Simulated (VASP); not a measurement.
Write the native input for VASP 6.6.1 that does the following.

```yaml
Task: relaxation of cell and atoms
Functional: PBE
Potentials_or_basis: VASP PAW PBE potentials, release 64 (Mg, Zn, O)
Cutoff: 520 eV
k_mesh: 8 × 8 × 2
Occupations: gaussian, width 0.03 eV
Spin: no spin polarisation
Further_INCAR_settings: ALGO = Normal; EDIFF = 1e-07; IBRION = 2; POTIM = 0.3; EDIFFG = -0.005; NSW = 60; ISIF = 3
```

The structure of MgZn2O3 lies in POSCAR:

```
MgZn2O3                                 
1.0
    3.2949173602      0.0000000000     -0.0000000000
   -1.6474586851      2.8534821375     -0.0000000000
   -0.0000000000     -0.0000000000     15.7353641437
  Mg              Zn              O             
     2     4     6
Direct
     0.3333333300000021    0.6666666699999979    0.9982752152365232
     0.6666666699999979    0.3333333300000021    0.4982752152365232
     0.3333333300000021    0.6666666699999979    0.6663570711632669
     0.6666666699999979    0.3333333300000021    0.8344332313825336
     0.6666666699999979    0.3333333300000021    0.1663570711632669
     0.3333333300000021    0.6666666699999979    0.3344332313825335
     0.3333333300000021    0.6666666699999979    0.1254454084035969
     0.3333333300000021    0.6666666699999979    0.7944760692961238
     0.6666666699999979    0.3333333300000021    0.9621649745179607
     0.6666666699999979    0.3333333300000021    0.6254454084035969
     0.6666666699999979    0.3333333300000021    0.2944760692961237
     0.3333333300000021    0.6666666699999979    0.4621649745179606
```

The cell was built by a generator and needn't be a form met in nature.

These files were run (other wordings do the same):

INCAR

```
ALGO     = Normal         # electronic algorithm
EDIFF    = 1E-7           # SCF threshold, eV
EDIFFG   = -0.005         # ionic threshold
ENCUT    = 520            # plane-wave cutoff, eV
GGA      = PE             # functional
IBRION   = 2              # ionic algorithm
ISIF     = 3              # what is computed and relaxed
ISMEAR   = 0              # smearing method
KPAR     = 4            
LASPH    = True           # aspherical terms in the spheres
LCHARG   = False          # write CHGCAR
LREAL    = False          # projectors in reciprocal space
LWAVE    = False          # write WAVECAR
NELM     = 120            # most SCF steps
NSW      = 60             # ionic steps
POTIM    = 0.3            # step
PREC     = Accurate       # precision mode
SIGMA    = 0.03           # smearing width, eV
```

KPOINTS

```
k-points
0
Gamma
  8 8 2
```

Potentials or basis: VASP PAW PBE potentials, release 64 (Mg, Zn, O).

Launch:

```bash
$ cat potpaw_PBE.64/Mg/POTCAR potpaw_PBE.64/Zn/POTCAR potpaw_PBE.64/O/POTCAR > POTCAR
$ mpirun -np 4 vasp_std > vasp.out
```

It gave:

```yaml
Pressure_after_relaxing: 0.0 GPa
Band_gap_on_the_k_mesh: 1.32 eV, direct
```

Caveat: the relaxation stopped at its first step, so nothing moved.

Run time: 58 s on 4 MPI ranks on Intel(R) Xeon(R) Platinum 8488C (Sapphire Rapids), with other jobs on the host, peak memory 0.35 GiB a rank.
